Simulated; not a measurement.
# Kick test of a cell of LiTaF6

The cell was found from a structure generator's guess, not taken from experiment.

Theory: DFT PBE, scalar-relativistic, plane waves, PAW. Cutoff 420 eV; k points 6×6×6 on the computed 8-atom cell (Γ-centred); Gaussian smearing, width 0.02 eV; no spin polarisation.

The cell below (8 atoms, space group P-6m2 (No. 187)) is relaxed within its symmetry.

```
Li Ta F
1.0
     5.42796    0.00000    0.00000
    -2.71398    4.70076    0.00000
     0.00000    0.00000    5.14783
Li Ta F
1 1 6
Direct
  0.66667 0.33333 0.00000
  0.33333 0.66667 0.50000
  0.49211 0.98422 0.73585
  0.49211 0.50789 0.73585
  0.01578 0.50789 0.73585
  0.49211 0.98422 0.26415
  0.49211 0.50789 0.26415
  0.01578 0.50789 0.26415
```

For the test it was strained at random (σ = 1.5 % a component), the atoms were moved at random (σ = 0.15 Å), and all was relaxed again on a coarse 4×3×3 mesh (in the run’s order of axes) with 0.10 eV smearing, with no symmetry imposed.

These runs have no spin–orbit coupling, which can matter for Ta.

Question: Does it come back?

Answer: It doesn't return. The energy falls by 70 meV/atom on that mesh, the volume changes by -16.4 %, and the end has space group P312 (No. 149) at a loose tolerance. Relaxed again on a 6×6×6 mesh with 0.02 eV smearing, the new structure lies 70 meV/atom below the first (mesh in the axes of the run's cell; the cell below is made exact in the group named). Space group P312 (No. 149), trigonal, a = 5.131 Å, c = 4.796 Å. Li is surrounded by 6 F at 2.11 Å; around Ta lie 6 F at 1.92 Å; F has 1 Ta at 1.92 Å and 1 Li at 2.11 Å.

```yaml
crystal:
  lattice:
    - [5.13079, 0.00000, 0.00000]
    - [-2.56540, 4.44340, 0.00000]
    - [0.00000, 0.00000, 4.79551]
  atoms:
    - { symbol: Li, position: [0.66667, 0.33333, 0.00000] }
    - { symbol: Ta, position: [0.33333, 0.66667, 0.50000] }
    - { symbol: F, position: [0.62004, 0.98423, 0.73602] }
    - { symbol: F, position: [0.36418, 0.37996, 0.73602] }
    - { symbol: F, position: [0.01577, 0.63582, 0.73602] }
    - { symbol: F, position: [0.36418, 0.98423, 0.26398] }
    - { symbol: F, position: [0.62004, 0.63582, 0.26398] }
    - { symbol: F, position: [0.01577, 0.37996, 0.26398] }
```

Wall time of the runs with 8 atoms in the input, where recorded: PBE single point, 6.3 s; PBE cell relaxation (3 runs), 62 s to 4.7 min each. They ran on one thread of Arm Neoverse N1. Launch command: `dft run input.yaml --threads 1 --pin off --max-ram 2560MiB --backend cpu --events-out ev --progress --plain --runs-dir out`. This isn't a like-for-like benchmark. The hosts were shared, so the times are rough. The program was a development build.
